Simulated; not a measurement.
**Mg₅NiSe₆ (P-3m1) at 2 levels of theory**

One geometry, relaxed with PBE; plane waves with PAW potentials, scalar-relativistic. Collinear spin, ending at 2.0 μB a primitive cell. Gaps are the least over mesh and band path; pressure is positive in compression.

Space group P-3m1 (No. 164). a = 3.854 Å, b = 3.854 Å, c = 18.849 Å, α = 90.00°, β = 90.00°, γ = 120.00°
| atom | site | symmetry | x | y | z |
| --- | --- | --- | --- | --- | --- |
| Mg | 2c | 3m. | 0.0000 | 0.0000 | 0.6568 |
| Mg | 1a | -3m. | 0.0000 | 0.0000 | 0.0000 |
| Mg | 2c | 3m. | 0.0000 | 0.0000 | 0.8284 |
| Ni | 1b | -3m. | 0.0000 | 0.0000 | 0.5000 |
| Se | 2d | 3m. | 0.3333 | 0.6667 | 0.7426 |
| Se | 2d | 3m. | 0.3333 | 0.6667 | 0.0858 |
| Se | 2d | 3m. | 0.3333 | 0.6667 | 0.4294 |

| level | cutoff (eV) | k mesh | gap (eV) | pressure (GPa) | largest moment (μB) |
| --- | --- | --- | --- | --- | --- |
| PBE | 420 | 12×12×2 | 0.24 | 0.0 | 1.24 |

Task: What comes out on the same cell with LDA?

Result:
```
level  cutoff (eV)   k mesh  gap (eV)  pressure (GPa)  largest moment (μB)
  LDA          420  12×12×2         0            -4.7                 1.16
```

Moments started parallel, and an antiferromagnetic order may lie lower. The smearing is narrow for a metal on this mesh.

The cell was found from a structure generator's guess, not taken from experiment.

Time and hardware: 3 of the runs behind this (inputs of 12 atoms) needed 12 to 19 min of wall time each, on one thread of Intel Xeon at 2.5 GHz (Skylake/Cascade Lake). Of these: LDA single point, 16 min; PBE cell relaxation, 19 min. This isn't a like-for-like benchmark. The hosts were shared, and the program was a development build.
